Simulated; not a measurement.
## Levels of theory for BaTe (honeycomb monolayer)

All numbers come from an electronic-structure code. No magnetic order and no zero-point or thermal motion; the cell was built from a prototype and may be hypothetical.

Structure: BaTe as a honeycomb monolayer, at its r2SCAN minimum. In-plane lattice: a = 5.703 Å, b = 5.703 Å, γ = 120.0°; thickness between the outer nuclei 0.00 Å. Ba is surrounded by 3 Te at 3.29 Å; Te is surrounded by 3 Ba at 3.29 Å.

```xyz
2
Lattice="5.7028 0.0000 0.0000 -2.8514 4.9388 0.0000 0.0000 0.0000 24.6000" Properties=species:S:1:pos:R:3 pbc="T T F"
Ba    0.0000    3.2925    8.1990
Te    2.8514    1.6463    8.2010
```
The sheet repeats along a and b alone.

Relaxed lattice by functional, symmetry kept:
```tsv
functional	k mesh	a (Å)	thickness (Å)
PBE	6×6×1	5.703	0.00
r2SCAN	6×6×1	5.703	0.00
PBEsol	6×6×1	5.629	0.00
LDA	6×6×1	5.578	0.00
HSE06	6×6×1	5.697	0.00
```

Gaps on the r2SCAN cell, each the least over its mesh and the special points:
```
    level  k mesh  gap (eV)      kind  edges  least direct gap (eV)
      LDA   6×6×1      2.44    direct      Γ                   2.44
      PBE   6×6×1      2.52    direct      Γ                   2.52
  PBE+SOC   6×6×1      2.39  indirect  K → Γ                   2.46
   r2SCAN   6×6×1      3.10    direct      Γ                   3.10
  r2SCANh   6×6×1      3.56    direct      Γ                   3.56
    HSE06   6×6×1      3.24    direct      Γ                   3.24
HSE06+SOC   6×6×1      3.10  indirect  K → Γ                   3.17
     PBE0   6×6×1      3.93    direct      Γ                   3.93
```
PBE: smearing of 0.02 eV; the others have fixed occupations.
Wave cutoffs: 420 eV, 500 eV (r2SCAN, r2SCANh). Set aside, since their points miss a band edge that the other levels read or their mesh is too coarse: LC-ωPBE.

With HSE06 the gap is 3.24 eV and direct, at Γ. Spin-orbit coupling changes the PBE gap by -0.13 eV, to 2.39 eV, and turns it indirect. Spin-orbit coupling changes the HSE06 gap by -0.14 eV, to 3.10 eV, and turns it indirect.

r2SCAN covers 81 % of the step from PBE to HSE06. For gaps to 0.1 eV, spin-orbit coupling (up to 0.14 eV here) has to be included. The levels disagree on the kind of gap: direct with LDA, PBE, r2SCAN, r2SCANh, HSE06, PBE0; indirect with PBE+SOC, HSE06+SOC.

Only the levels marked +SOC include spin-orbit coupling.

Run times: 13 timed runs behind this (inputs of 2 atoms) needed 6.4 s to 3 min of wall time each (median 31 s), on 2 threads of AMD EPYC 7R13 (Zen 3), plus one NVIDIA H100 GPU for 10 of the runs. Of these: LDA single point, 6.4 s on 2 threads; PBE relaxation, 16 s on one NVIDIA H100 GPU, with 2 threads; r2SCAN relaxation, 19 s on one NVIDIA H100 GPU, with 2 threads; LDA relaxation, 37 s on one NVIDIA H100 GPU, with 2 threads; PBE0 single point, 97 s on one NVIDIA H100 GPU, with 2 threads; HSE06 relaxation, 3 min on one NVIDIA H100 GPU, with 2 threads. Each time covers all that its run computed. The hosts were shared with other jobs. The program was a development build.
